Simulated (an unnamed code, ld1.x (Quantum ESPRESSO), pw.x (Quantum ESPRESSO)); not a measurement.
# From atom to crystal: TM potential for aluminium

| Property | Result |
| --- | --- |
| Element | aluminium (Al) |
| Generator | ld1.x (Quantum ESPRESSO) 7.5 |
| Type | norm-conserving Troullier–Martins (Kleinman–Bylander form) |
| Functional | PBEsol |
| Relativity | scalar-relativistic |
| Frozen core | [Ne] |
| Valence charge | 3 |
| Reference configuration | 3s2 3p1 |
| Partial waves | 3s (bound): rc 2.20 bohr; 3p (bound): rc 2.20 bohr; 3d channel at 0.5 Ry: rc 2.30 bohr |
| Local potential | all-electron potential smoothed inside 1.50 bohr (lloc = -1) |
| Core correction | none |

Crystal test: bcc Al in pw.x 7.5, no spin, 14³ k-points, Fermi–Dirac smearing 0.01 Ry, cutoffs 35/140 Ry. The reference is all-electron LAPW (unnamed code) with the same functional, mesh and smearing; V0 and B0 come from Birch–Murnaghan fits to the pressures at five volumes. Errors are pseudo minus all-electron; Δ is the rms difference of the E(V) curves that follow from these fits, minima aligned, over ±6 % about the mean V0. Mesh and smearing are coarse, so the numbers serve the comparison and aren't converged zero-temperature values; the lattice is a test structure that the element need not adopt.

```
V (Å³/atom)  P all-electron (GPa)  P pseudo (GPa)
     15.746                  4.37            3.81
     16.161                  2.13            1.64
     16.575                  0.16           -0.25
     16.989                 -1.55           -1.92
     17.404                 -3.06           -3.38
```

All-electron: a0 = 3.215 Å (V0 = 16.61 Å³/atom), B0 = 72.6 GPa.

Pseudopotential: mean pressure error (GPa): -0.43; a0 (Å): 3.209; a0 error (%): -0.19; B0 error (%): -0.8; Δ (meV/atom): 1.5.

**Question.** At the middle volume, how do free energy and pressure move when the wave cutoff is lowered (ecutrho kept at four times it)?

**Answer.**

| cutoff (Ry) | shift of F (meV/atom) | shift of P (GPa) |
| --- | --- | --- |
| 16 | +21.7 | -0.21 |
| 21 | +10.4 | -0.32 |
| 28 | +0.9 | -0.09 |

The run at the middle volume (104 k-points, 7 iterations) took about 2.5 s on one core of a shared host (Neoverse-V1, 64 threads, 495 GiB, load 19).
